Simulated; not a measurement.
The calculation used DFT PBE, scalar-relativistic, plane waves, PAW. Cutoff 420 eV, Γ-centred meshes of about 0.25 Å⁻¹ or finer for metals and 0.3 Å⁻¹ for insulators (2π included), Gaussian smearing. No spin polarisation.

Structures of Bi6Te, relaxed with PBE:

A.

Space group P-3m1 (No. 164). a = 4.465 Å, b = 4.465 Å, c = 14.234 Å, α = 90.00°, β = 90.00°, γ = 120.00°
```csv
atom,site,symmetry,x,y,z
Bi,2c,3m.,0.0000,0.0000,0.2831
Bi,2d,3m.,0.3333,0.6667,0.4334
Bi,2d,3m.,0.3333,0.6667,0.8533
Te,1a,-3m.,0.0000,0.0000,0.0000
```

B.

Space group R-3m:H (No. 166). a = 4.606 Å, b = 4.606 Å, c = 40.007 Å, α = 90.00°, β = 90.00°, γ = 120.00°
```
atom  site  symmetry       x       y       z
  Bi    6c        3m  0.0000  0.0000  0.8561
  Bi    6c        3m  0.6667  0.3333  0.9063
  Bi    6c        3m  0.0000  0.0000  0.7148
  Te    3a       -3m  0.0000  0.0000  0.0000
```

C.

Space group P6/mmm (No. 191). a = 9.226 Å, b = 9.226 Å, c = 3.254 Å, α = 90.00°, β = 90.00°, γ = 120.00°
```csv
atom,site,symmetry,x,y,z
Bi,6l,mm2,0.2139,0.7861,0.0000
Te,1a,6/mmm,0.0000,0.0000,0.0000
```

With PBE the energies per atom relative to A are: B −31 meV, C +20 meV.

**Question.** What do the differences become with r2SCAN (500 eV) at these PBE geometries?

**Answer.** The order stays B < A < C.

```csv
cell,group,"coarse PBE screen (meV/atom, to 10)","PBE, fine mesh (meV/atom)",r2SCAN at the PBE cell (meV/atom),r2SCAN pressure (GPa),gap PBE (eV),gap r2SCAN (eV)
A,P-3m1,0,0,0,-0.9,0.00,0.00
B,R-3m,-30,-31,-39,-1.0,0.00,0.00
C,P6/mmm,-30,20,34,-0.9,0.00,0.00
```

Energies count from A, gaps are read on the mesh, and pressure is positive in compression.

The k mesh leaves some 4 meV/atom of noise in the energy of each metallic cell. Spin–orbit coupling, which can matter for Bi and Te, is left out. With atoms moved at random, A ended within 5 meV/atom of its own energy, in a cell of lower symmetry. With atoms moved at random, C ended within 5 meV/atom of its own energy, in a cell of lower symmetry. With atoms moved at random, B (by 8 meV/atom) fell into a lower structure.

Wall-clock times with 7 atoms in the input, where recorded: r2SCAN single point (3 runs), 39 s to 2.5 min each; PBE cell relaxation (3 runs), 92 s to 6.2 min each. They ran on one thread of AMD EPYC 9R45 (Zen 5). Launch command: `dft run input.yaml --threads 1 --pin off --max-ram 2560MiB --backend cpu --events-out ev --progress --plain --runs-dir out`. The times give a sense of scale, and aren't a controlled comparison. The hosts were shared with other jobs. The program was a development build.
